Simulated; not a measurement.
## Rb2O (antifluorite): zone-centre phonons and dielectric response

Perturbation theory with PBEsol on the PBEsol cell, ground state and force constants on a 6×6×6 mesh. Calculated for a static, non-magnetic cell.

Space group Fm-3m (No. 225), cubic; conventional cell a = 6.690 Å, 24.95 Å³ an atom. Around O lie 8 Rb at 2.90 Å; around Rb lie 4 O at 2.90 Å.

```
O Rb
1.0
     0.00000    3.34493    3.34493
     3.34493    0.00000    3.34493
     3.34493    3.34493    0.00000
O Rb
1 2
Cartesian
  0.0000 0.0000 0.0000
  1.6725 1.6725 1.6725
  5.0174 5.0174 5.0174
```

Optical modes without the longitudinal term:
```
ω (cm⁻¹)  degeneracy  IR intensity, summed over the level ((D/Å)²/amu)
     106           3                                              0.00
     173           3                                             20.97
```

The zone-centre optical frequencies run from 106 to 173 cm⁻¹, none imaginary (the rest of the zone wasn't tested). With the long-range field the highest mode reaches 293 cm⁻¹. Of the real levels 1 is infrared active, the strongest at 173 cm⁻¹.

ε∞: 3.58 in all directions. With the ions relaxed, ε⁰ is 10.2 in all directions. Born charges, averaged over directions: O -2.11, Rb +1.05 e.

With one polar mode in a cubic crystal the Lyddane-Sachs-Teller relation applies: (ω_LO/ω_TO)² = (292.9/173.5)² = 2.850, and ε⁰/ε∞ = 10.196/3.577 = 2.850. The refractive index √ε∞ is 1.89.

For comparison, on the r2SCAN cell the mean ε∞ is 3.23 with r2SCAN (ground state on 6×6×6; least gap 1.82 eV), 3.50 with PBE (ground state on 6×6×6; least gap 1.49 eV).

Timing: 8 timed runs behind this took 3.2 to 93 s of wall time each (median 10 s), on 2 threads (processor not recorded). Of these: PBE band structure (3 atoms), 3.2 s; r2SCAN single point (3 atoms), 5 s; PBEsol relaxation (3 atoms), 7.7 s; PBE relaxation (3 atoms), 9.9 s; r2SCAN relaxation (3 atoms), 11 s; PBEsol phonon run, 46 s. Each time covers all that its run computed. The program was a development build.
